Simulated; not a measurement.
**CoSbS, a known structure type with other elements, at an estimated volume**

```yaml
crystal:
  lattice:
    - [4.89304, 0.00000, 0.00000]
    - [0.00000, 5.88088, 0.00000]
    - [-0.01250, 0.00000, 3.58079]
  atoms:
    - { symbol: Co, position: [0.24824, 0.00000, 0.24480] }
    - { symbol: Co, position: [0.75176, 0.50000, 0.75520] }
    - { symbol: Sb, position: [0.04766, 0.37149, 0.25547] }
    - { symbol: Sb, position: [0.95234, 0.87149, 0.74453] }
    - { symbol: S, position: [0.44104, 0.62236, 0.24239] }
    - { symbol: S, position: [0.55896, 0.12236, 0.75761] }
```

The numbers come from plane-wave PAW DFT: PBE, spin-orbit coupling, 420 eV, 4×3×5 Γ-centred k points, fermi-dirac occupations (width 0.1 eV). Nothing was relaxed.

The state carries no moments; the state need not be the lowest.

Q: Which element gives electrons and which takes them?

A: Bader charges in e: Co +0.09, Sb +0.65, S -0.73. In the mean Sb gives up most and S takes most.

Q: What does the stress say?

A: The pressure is 4.8 GPa (compression positive), so with the atoms held at these fractions the cell would first expand; the forces are large, so a full relaxation may end otherwise. The principal stresses 3.7, 4.8, 5.9 GPa differ, so its shape would change too.

Q: What happens at the Fermi level?

A: It is a metal, with about 0.51 states/eV a cell as the mean within 0.25 eV of the Fermi level, mostly Co d (54 %) and S p (27 %).

Q: Where is the largest force?

A: The largest is on Co1 (and as large on other atoms): 2.27 eV/Å, components (2.16, -0.71, 0.10). It makes 132° with the line to a nearest neighbour, Sb3 at 2.40 Å.

Origin: a known structure type with other elements, at an estimated volume, so it need not be a known compound. Caveats: the k mesh is coarse if the cell is a metal; atoms or cell far from equilibrium; the SCF threshold is loose for a stress.

Timing: the run behind this (6 atoms in its input) took 4.9 min (wall time) on 2 threads (processor not recorded). Command: `dft run input.yaml --threads 2 --pin off --max-ram 5120MiB --backend cpu --events-out ev --progress --plain --runs-dir out`. The program was a development build.
